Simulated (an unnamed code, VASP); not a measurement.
One calculation of SnS2, two programs

File POSCAR:

```
SnS2
1.0
    1.8543228096      1.0705937733      6.3012793273
   -1.8543228096      1.0705937733      6.3012793273
    0.0000000000     -2.1411875466      6.3012793273
Sn S
1 2
Direct
    0.0000022510      0.0000022510      0.0000022510
    0.4177580772      0.4177580772      0.4177580772
    0.2489063385      0.2489063385      0.2489063385
```

Contents of INCAR.step1:

```
PREC     = Accurate       # precision mode
ENCUT    = 520            # plane-wave cutoff, eV
ISMEAR   = 0              # smearing method
SIGMA    = 0.01           # smearing width, eV
LREAL    = False          # projectors in reciprocal space
LASPH    = True           # aspherical terms in the spheres
NELM     = 100            # most SCF steps
NBANDS   = 20             # bands
GGA      = PE             # functional
ALGO     = Normal         # electronic algorithm
EDIFF    = 1E-4           # SCF threshold, eV
LWAVE    = True           # write WAVECAR
LCHARG   = False          # write CHGCAR
```

INCAR.step2

```
PREC     = Accurate       # precision mode
ENCUT    = 520            # plane-wave cutoff, eV
EDIFF    = 1E-7           # SCF threshold, eV
ISMEAR   = 0              # smearing method
SIGMA    = 0.01           # smearing width, eV
LREAL    = False          # projectors in reciprocal space
LASPH    = True           # aspherical terms in the spheres
NELM     = 100            # most SCF steps
ALGO     = Normal         # electronic algorithm
ISIF     = 2              # what is computed and relaxed
LWAVE    = False          # write WAVECAR
LCHARG   = False          # write CHGCAR
METAGGA  = R2SCAN         # meta-GGA
LMIXTAU  = True         
NBANDS   = 20             # bands
ISTART   = 1
```

KPOINTS

```
regular mesh
0
Gamma
  8 8 8
```

Input for the unnamed code:

```yaml
crystal:
  lattice:
    - [1.8543228096, 1.0705937733, 6.3012793273]
    - [-1.8543228096, 1.0705937733, 6.3012793273]
    - [0.0, -2.1411875466, 6.3012793273]
  atoms:
    - { symbol: Sn, position: [2.251e-06, 2.251e-06, 2.251e-06] }
    - { symbol: S, position: [0.4177580772, 0.4177580772, 0.4177580772] }
    - { symbol: S, position: [0.2489063385, 0.2489063385, 0.2489063385] }
kpoints:
  mp_grid: { grid: [8, 8, 8] }
  band_path:
    path:
      - [0.0, 0.0, 0.0]
      - [-0.5, -0.5, -0.5]
      - [-0.5, -0.185910904, -0.814089096]
      - [-0.185910904, 0.185910904, -0.5]
      - [0.0, 0.0, -0.5]
      - [0.0, 0.342955452, -0.342955452]
      - [-0.342955452, 0.0, -0.657044548]
      - [-0.5, 0.0, -0.5]
      - [0.0, 0.171477726, -0.171477726]
    npoints: 1
hamiltonian:
  xc: r2scan
scf:
  occupations: { method: fixed }
  n_extra_bands: 4
output:
  forces: true
  stress: true
  eigenvalues: true
```

Change from the starting cell: hydrostatic strain +3.6%.

Alike in both runs: task single point; functional r2SCAN; k mesh 8 × 8 × 8; no spin polarisation.

```csv
,VASP,unnamed code
version,VASP 6.6.1,unnamed code
potentials or method,"VASP PAW PBE potentials, release 64 (Sn_d, S)","plane waves, PAW"
plane-wave cutoff (eV),520,500
occupations,"gaussian, width 0.01 eV",fixed
valence electrons in the cell,26,26
```

|  | VASP | unnamed code | unnamed code less VASP |
| --- | --- | --- | --- |
| gap on the k mesh at the Fermi level (eV) | 0.49 | 0.47 | -0.022 |
| pressure (GPa) | -3.9 | -3.9 | +0.06 |
| largest component of the traceless stress (GPa) | 3.28 | 3.31 | +0.027 |
| rms of the force components (eV/Å) | 0.019 | 0.017 | -0.0019 |

Atom by atom the forces differ by 0.002 eV/Å (rms over components).

Caveats: the PAW data sets were made with another functional, which shifts forces and pressure a little (VASP); spin-orbit coupling is left out, which moves the levels of the heavy elements. A k mesh can miss the band edges.

How long it took:

|  | unnamed code | VASP |
| --- | --- | --- |
| wall time | 8.1 s | not given |
| run on | 4 threads | 1 core |
| processor | not recorded | Intel Xeon Platinum 8375C (Ice Lake) |
| launch command | `dft run input.yaml --threads 4 --pin off --max-ram 3686MiB --backend cpu --events-out ev --progress --plain --runs-dir out` | `mpirun -np 1 vasp_std > vasp.out` |

Each time is that of a single run on a shared host, so it is rough. A run may also have computed things that aren't shown. The unnamed code was a development build.
